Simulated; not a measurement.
Computed with an electronic-structure code, DFT PBE, scalar-relativistic, plane waves, PAW. All cells share a 420 eV cutoff and Γ-centred k meshes spaced at most about 0.3 Å⁻¹ (about 0.25 or finer for metals, 2π included). No spin polarisation.

All energies are static (0 K, no zero-point motion).

Two relaxed structures of BaY:

A.

Space group Pm-3m (No. 221). a = 4.420 Å, b = 4.420 Å, c = 4.420 Å, α = 90.00°, β = 90.00°, γ = 90.00°
| atom | site | symmetry | x | y | z |
| --- | --- | --- | --- | --- | --- |
| Ba | 1a | m-3m | 0.0000 | 0.0000 | 0.0000 |
| Y | 1b | m-3m | 0.5000 | 0.5000 | 0.5000 |

B.

Space group Cmcm (No. 63). a = 3.838 Å, b = 14.903 Å, c = 6.108 Å, α = 90.00°, β = 90.00°, γ = 90.00°
| atom | site | symmetry | x | y | z |
| --- | --- | --- | --- | --- | --- |
| Ba | 4c | m2m | 0.5000 | 0.6721 | 0.7500 |
| Y | 4c | m2m | 0.5000 | 0.9445 | 0.7500 |

Question: Which is lower in energy, and by how much?

Answer: B is lower, by 66 meV/atom. A has the caesium chloride type, space group Pm-3m (No. 221), 43.2 Å³/atom and no gap on its mesh; B has space group Cmcm (No. 63), 43.7 Å³/atom and no gap. Counting all near atoms (those within 1.25 times the shortest distance at each site; a plus sign parts nearer from farther groups), A has Ba 8+6, Y 8+6 and B has Ba 13, Y 2+9. Even the lower one lies +0.27 eV/atom against the reference forms of the elements (uncorrected), so neither is stable at this level. Both come from invented guesses.

Cells relaxed within their symmetry can be saddle points.
